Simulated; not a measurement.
YAs, LaAs, LuAs: one prototype (rocksalt), with Y, La, Lu on the same site. Each was relaxed with r2SCAN, and the gaps are read on those cells (d direct, i indirect). No spin polarisation and no zero-point or thermal motion.

```json
{"compound": "LaAs", "a (Å)": "6.204", "gap, PBE (eV)": "none (overlap 0.17)", "gap, r2SCAN (eV)": "0.08 i (Γ → X)"}
{"compound": "LuAs", "a (Å)": "5.679", "gap, PBE (eV)": "none (overlap 1.12)", "gap, r2SCAN (eV)": "none (overlap 0.82)"}
```

Problem. Fill in the row for YAs.

Solution.
```tsv
compound	a (Å)	gap, PBE (eV)	gap, r2SCAN (eV)
YAs	5.826	none (overlap 0.87)	none (overlap 0.56)
```
Y has 6 As at 2.91 Å; As has 6 Y at 2.91 Å.

Spin-orbit coupling is left out.

Where bands overlap the cell is a metal at that level, and these k meshes limit energies, forces and stress.

Run times: 12 timed runs behind this (inputs of 2 atoms) needed 1.1 to 12 s of wall time each (median 5.1 s), on 2 to 4 threads of Arm Neoverse N1 or Arm Neoverse V2 (where recorded). Some hosts were shared with other jobs. The program was a development build.
